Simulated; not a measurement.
Theory: DFT PBE, scalar-relativistic, plane waves, PAW. Several structures of Al₃H were relaxed, and the powder pattern of one of them was computed from 10° to 70° in 2θ (λ = 1.5406 Å; lines under 1 % are left out).

Cu Kα1 powder pattern (kinematic, no thermal factors).
```csv
2θ (°),relative intensity
17.90,5
27.98,42
31.26,14
36.25,26
42.44,100
43.44,21
48.60,8
53.65,5
54.49,6
55.63,3
57.83,13
60.27,3
65.21,17
67.21,6
```

Task: Which structure gives it?
1.

```
Al H
1.0
     4.95103    0.00000    0.00000
     0.00000    4.95103    0.00000
     0.00000    0.00000    4.95103
Al H
6 2
Direct
  0.00000 0.50000 0.25000
  0.00000 0.50000 0.75000
  0.25000 0.00000 0.50000
  0.75000 0.00000 0.50000
  0.50000 0.75000 0.00000
  0.50000 0.25000 0.00000
  0.00000 0.00000 0.00000
  0.50000 0.50000 0.50000
```

2.

```
Al H
1.0
     5.71805    0.00000    0.00000
    -2.85902    4.95197    0.00000
     0.00000    0.00000    4.16280
Al H
6 2
Direct
  0.17664 0.35327 0.75000
  0.82336 0.17664 0.25000
  0.82336 0.64673 0.25000
  0.17664 0.82336 0.75000
  0.64673 0.82336 0.75000
  0.35327 0.17664 0.25000
  0.66667 0.33333 0.75000
  0.33333 0.66667 0.25000
```

3.

```
Al H
1.0
     2.84079    0.00000    0.00000
    -1.42039    2.46020    0.00000
     0.00000    0.00000    7.66781
Al H
3 1
Direct
  0.00000 0.00000 0.00000
  0.66667 0.33333 0.68824
  0.66667 0.33333 0.31176
  0.00000 0.00000 0.50000
```

4.

```
Al H
1.0
     3.90027    0.00000    0.00000
     0.00000    3.90027    0.00000
     0.00000    0.00000    3.90027
Al H
3 1
Direct
  0.00000 0.50000 0.50000
  0.50000 0.00000 0.50000
  0.50000 0.50000 0.00000
  0.00000 0.00000 0.00000
```

Result: 2. Its strongest line, at 2θ = 42.44°, has d = λ/(2 sin θ) = 2.128 Å and is the (2 0 1) reflection of the conventional P6_3/mmc cell with a = 5.718 Å, c = 4.163 Å. The others have their strongest lines at 40.7° (1); 43.7° (3); 40.0° (4).

The cells needn't be stable.
